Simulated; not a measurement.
This script for a comparison of enthalpies under pressure of two structures of BeB2 with the program, Python API holds a mistake.

`run_transition.py`
```python
import dft as az
import numpy as np


def cdi2(first, second, a):
    return (
        az.Lattice.from_parameters(a, a, 1.6 * a, alpha=90, beta=90, gamma=120)
        .space_group(164)
        .atom(first, [0, 0, 0])
        .atom(second, [1 / 3, 2 / 3, 0.25])
    )


def fluorite(A, B, a):
    return (
        az.Lattice.fcc(a)
        .space_group(225)
        .atom(A, [0, 0, 0])
        .atom(B, [0.25, 0.25, 0.25])
        .primitive()
    )


def ground_state(name, crystal, pressure=0.0):
    calc = (
        crystal.calculation()
        .basis(41 * az.Ry)
        .functional("PBE")
        .kpoints(spacing=0.16)
        .occupations("fixed")
        .scf(max_iterations=55)
    )
    calc = calc.relax(force_tolerance=0.02, max_steps=30, cell=True, pressure=pressure)
    return calc.run(threads=1, backend="cpu")


def volume_per_atom(outcome):
    return abs(np.linalg.det(outcome.lattice.cell_ang)) / len(outcome.lattice.sites)

phases = {}
phases["CdI2"] = cdi2("Be", "B", 2.65)
phases["fluorite"] = fluorite("Be", "B", 4.48)

pressures = [0, 5, 10, 20]
enthalpy, volume = {name: [] for name in phases}, {name: [] for name in phases}
for p in pressures:
    for name, crystal in phases.items():
        o = ground_state(name, crystal, pressure=p)
        volume[name].append(volume_per_atom(o))
        enthalpy[name].append(o.report["energy_sigma0_ev"] / len(o.lattice.sites) + p * volume[name][-1] / 160.21766)
gap = np.array(enthalpy["fluorite"]) - np.array(enthalpy["CdI2"])
rows = [(p, va, vb, 1000 * d) for p, va, vb, d in zip(pressures, volume["CdI2"], volume["fluorite"], gap)]
print("| P (GPa) | V CdI2 (A^3/atom) | V fluorite (A^3/atom) | H(fluorite) - H(CdI2) (meV/atom) |")
print("| --- | --- | --- | --- |")
for row in rows:
    print(f"| {row[0]:d} | {row[1]:.3f} | {row[2]:.3f} | {row[3]:+.1f} |")
crossings = [p0 - g0 * (p1 - p0) / (g1 - g0) for p0, p1, g0, g1 in zip(pressures, pressures[1:], gap, gap[1:]) if g0 * g1 < 0]
print("crossing near", [round(float(p), 1) for p in crossings], "GPa") if crossings else print("no crossing in this range")
```

```console
$ python run_transition.py
RunWarning: iter 1: σ=0 fill of 4 bands saw a band overlap (occupied 12.8002 eV > unoccupied 4.7444 eV) — on an unconverged iterate often a transient of an unconverged empty band; one that stands at the close is told there (band_overlap_at_count); if the run fails to converge, the spectrum is likely genuinely metallic at σ=0 — use a smearing of finite width or the tetrahedron method (which not every kind of run takes: see the entry of scf.occupations.method in the input reference), with at least one empty band (raise scf.n_extra_bands, or leave it out; where the count is already the smallest k-point's plane-wave count, raise basis.ecutwfc first)
Traceback (most recent call last):
  File "run_transition.py", line 48, in <module>
    o = ground_state(name, crystal, pressure=p)
  File "run_transition.py", line 34, in ground_state
    return calc.run(threads=1, backend="cpu")
           ~~~~~~~~^^^^^^^^^^^^^^^^^^^^^^^^^^
  ...
dft.NonConvergedError: did not converge after 55 iterations: dr2 = 7.47e-5 (threshold 3.00e-7), under the density mixer `msr1`, which `scf.mixing.algorithm: auto` chose by the deck's other keys (type `scf.mixing.algorithm: msr1` to keep it); at k-index 329, counted from 0 in this SCF's own list of k-points, the highest band that the last eigensolve's fill by count filled, 5.688303 eV, and the lowest that it left empty, 5.688303 eV, lay 8.181e-12 eV apart, the closest at any k-point: where those lie closer than the levels still move from one iteration to the next, and no symmetry of the run holds them equal, such a fill need not settle, and opposed starting moments at zero total moment, or else a narrow smearing, may settle it (`scf.occupations.method`, Limitations, in the input reference); raise `scf.max_iter`, which need not help a stalled SCF, or adjust the mixing (`scf.mixing`) or, under a smearing, its width (`scf.occupations.width`, in either direction: another width is another result); this SCF holds its density and magnetisation to the symmetry operations that it keeps, and cannot end on a state that breaks one of them: if the state sought breaks one, re-run with [...]
The last result that the run could keep is in <dir> where next_state_free_energy_ev on a file's second line is a number, the run has left its state, where lower_state_in_no_save there is true it has gone on to a lower one that no save has, where lower_state_not_kept there is true it has shown a lower one that it does not keep, where withdrawn there is true it has taken that telling back, where relaxation_convergence_pending there is true the relaxation had not been seen to end on it, where checkpoint_pending there is true a resume need not go on from it, and where ended_on there is non_converged, with further_exchange_loops ahead (goes_on_to, as later_telling there has it, where it stands), the run gives no result, that one neither; one whose goes_on_to is unconverged_end is of a structure not shown to be relaxed.
```
(Warnings from the package without file and line, shortened, repeats left out; library frames cut from the traceback.)

Why does it end like this?

The fault: fixed occupations, though the bands overlap at this level of theory. The change:

```diff
--- before
+++ after
@@ -28,5 +28,5 @@
         .functional("PBE")
+        .scf(max_iterations=55)
         .kpoints(spacing=0.16)
-        .occupations("fixed")
-        .scf(max_iterations=55)
+        .occupations("fermi_dirac", width=0.05)
     )
```

With that change:

```console
$ python run_transition.py
| P (GPa) | V CdI2 (A^3/atom) | V fluorite (A^3/atom) | H(fluorite) - H(CdI2) (meV/atom) |
| --- | --- | --- | --- |
| 0 | 7.053 | 7.015 | -23.7 |
| 5 | 6.846 | 6.831 | -24.6 |
| 10 | 6.659 | 6.666 | -24.7 |
| 20 | 6.326 | 6.377 | -22.8 |
no crossing in this range
```

Reading the output:
- At a fixed pressure a relaxation lowers the enthalpy F + PV, while F alone can rise.
- Only these two structures are compared, at zero temperature and with their symmetry kept; either may be hypothetical, and another phase may be lower than both. Differences under 10 to 15 meV an atom lie within the error of mesh and functional.
- The cells are prototypes set up for this calculation and needn't exist.
- The whole script took 3.2 min on 1 thread of Arm Neoverse V2, on a shared host, peak memory 0.53 GiB.
